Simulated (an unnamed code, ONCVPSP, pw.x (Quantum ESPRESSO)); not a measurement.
## Equation-of-state test of one ONCV potential (Al)

```
Element                 : aluminium (Al)
Generator               : ONCVPSP 4.0.1.1 (patched build)
Type                    : optimised norm-conserving Vanderbilt (ONCV)
Functional              : PBE
Relativity              : scalar-relativistic
Frozen core             : [Ne]
Valence charge          : 3
Reference configuration : 3s2 (charge +1)
Partial waves           : 3s: rc 1.90 bohr, ncon 4, nbas 7, qcut 3 1/bohr, 3 projectors, debl 3.9 Ha; p scattering state at 0.05 Ha: rc 2.05 bohr, ncon 4, nbas 8, qcut 4 1/bohr, 2 projectors, debl 3.1 Ha; d scattering state at 0.14 Ha: rc 1.60 bohr, ncon 4, nbas 8, qcut 5.8 1/bohr, 2 projectors, debl 0.8 Ha
Local potential         : polynomial inside 1.55 bohr (lpopt 2, dvloc0 0 Ha)
Core correction         : Teter function, fcfact 4.5, rcfact 1.4
```

Atomic tests: cutoffs needed: 9.1 Ha and 27 Ha (the cutoffs (Ha) at which the residual kinetic energy of the hardest occupied pseudo-wave falls to 1 and 0.1 mHa per electron); ghost test: no bound ghost flagged; no localised positive-energy state flagged; largest excitation error: +16 meV (all-electron minus pseudo) for 3s1 3p2, out of 4 test configurations.

Crystal test: sc Al in pw.x 7.5, no spin, 12³ k-points, Fermi–Dirac smearing 0.01 Ry, cutoffs 65/260 Ry. The reference is all-electron LAPW (unnamed code) with the same functional, mesh and smearing; V0 and B0 come from Birch–Murnaghan fits to the pressures at five volumes. Errors are pseudo minus all-electron; Δ is the rms difference of the E(V) curves that follow from these fits, minima aligned, over ±6 % about the mean V0. Mesh and smearing are coarse, so the numbers serve the comparison and aren't converged zero-temperature values; the lattice is a test structure that the element need not adopt.

| V (Å³/atom) | P all-electron (GPa) | P pseudo (GPa) |
| --- | --- | --- |
| 19.082 | 3.51 | 2.46 |
| 19.584 | 1.78 | 0.77 |
| 20.086 | 0.26 | -0.70 |
| 20.588 | -1.07 | -1.99 |
| 21.090 | -2.24 | -3.11 |

All-electron: a0 = 2.722 Å (V0 = 20.18 Å³/atom), B0 = 55.7 GPa.

Pseudopotential: mean pressure error (GPa): -0.96; a0 (Å): 2.707; a0 error (%): -0.56; B0 error (%): +4.1; Δ (meV/atom): 4.2. This is a poor potential for the solid.

Problem. At the middle volume, how do free energy and pressure move when the wave cutoff is lowered (ecutrho kept at four times it)?

Solution.

| cutoff (Ry) | shift of F (meV/atom) | shift of P (GPa) |
| --- | --- | --- |
| 29 | +12.3 | -0.04 |
| 39 | +10.8 | -0.03 |
| 52 | +3.8 | -0.11 |

Input at the middle volume:

```
&control
  calculation='scf', prefix='x', pseudo_dir='./', outdir='./tmp', tstress=.true., disk_io='none'
/
&system
  ibrav=0, nat=1, ntyp=1, ecutwfc=65, ecutrho=260, nbnd=8,
  occupations='smearing', smearing='fd', degauss=0.01
/
&electrons
  conv_thr=1e-09, mixing_beta=0.4, electron_maxstep=70
/
ATOMIC_SPECIES
Al 1.0 Al.UPF
CELL_PARAMETERS angstrom
  2.71830272 0.00000000 0.00000000
  0.00000000 2.71830272 0.00000000
  0.00000000 0.00000000 2.71830272
ATOMIC_POSITIONS crystal
Al 0.0000 0.0000 0.0000
K_POINTS automatic
12 12 12 0 0 0
```

```bash
pw.x < Al.scf.in > Al.scf.out
```

Lines of the output:

```
Message from routine setup:
     using ibrav=0 with symmetry is DISCOURAGED, use correct ibrav instead
     lattice parameter (alat)  =       5.1368  a.u.
     unit-cell volume          =     135.5470 (a.u.)^3
     number of electrons       =         3.00
     number of Kohn-Sham states=            8
     kinetic-energy cutoff     =      65.0000  Ry
     charge density cutoff     =     260.0000  Ry
     scf convergence threshold =      1.0E-09
     Exchange-correlation= PBE
     number of k points=    84  Fermi-Dirac smearing, width (Ry)=  0.0100
     iteration #  1     ecut=    65.00 Ry     beta= 0.40
     total energy              =      -4.65847482 Ry
     estimated scf accuracy    <       0.03850498 Ry
     iteration #  2     ecut=    65.00 Ry     beta= 0.40
     total energy              =      -4.65486770 Ry
     estimated scf accuracy    <       0.01230531 Ry
     iteration #  3     ecut=    65.00 Ry     beta= 0.40
     total energy              =      -4.65542119 Ry
     estimated scf accuracy    <       0.00002899 Ry
     iteration #  4     ecut=    65.00 Ry     beta= 0.40
     c_bands:  1 eigenvalues not converged
     total energy              =      -4.65544605 Ry
     estimated scf accuracy    <       0.00001817 Ry
     iteration #  5     ecut=    65.00 Ry     beta= 0.40
     total energy              =      -4.65544613 Ry
     estimated scf accuracy    <       0.00000432 Ry
     iteration #  6     ecut=    65.00 Ry     beta= 0.40
     total energy              =      -4.65544628 Ry
     estimated scf accuracy    <       0.00000034 Ry
     iteration #  7     ecut=    65.00 Ry     beta= 0.40
     total energy              =      -4.65544631 Ry
     estimated scf accuracy    <       0.00000017 Ry
     iteration #  8     ecut=    65.00 Ry     beta= 0.40
     total energy              =      -4.65544631 Ry
     estimated scf accuracy    <          7.9E-09 Ry
     iteration #  9     ecut=    65.00 Ry     beta= 0.40
     total energy              =      -4.65544632 Ry
     estimated scf accuracy    <          3.8E-09 Ry
     iteration # 10     ecut=    65.00 Ry     beta= 0.40
     total energy              =      -4.65544632 Ry
     estimated scf accuracy    <          1.9E-09 Ry
     iteration # 11     ecut=    65.00 Ry     beta= 0.40
     the Fermi energy is     5.5653 ev
!    total energy              =      -4.65544632 Ry
     estimated scf accuracy    <          1.3E-11 Ry
     smearing contrib. (-TS)   =      -0.00231135 Ry
     The total energy is F=E-TS. E is the sum of the following terms:
     one-electron contribution =       2.43562866 Ry
     hartree contribution      =       0.03190433 Ry
     xc contribution           =      -2.14958861 Ry
     ewald contribution        =      -4.97107934 Ry
     convergence has been achieved in  11 iterations
          total   stress  (Ry/bohr**3)                   (kbar)     P=       -6.99
     Message from routine punch:
     Nothing written, as per user request (disk_io='none')
```

The run at the middle volume (84 k-points, 11 iterations) took about 22 s on one core of a shared host (Neoverse-N1, 64 threads, 124 GiB, load 61).
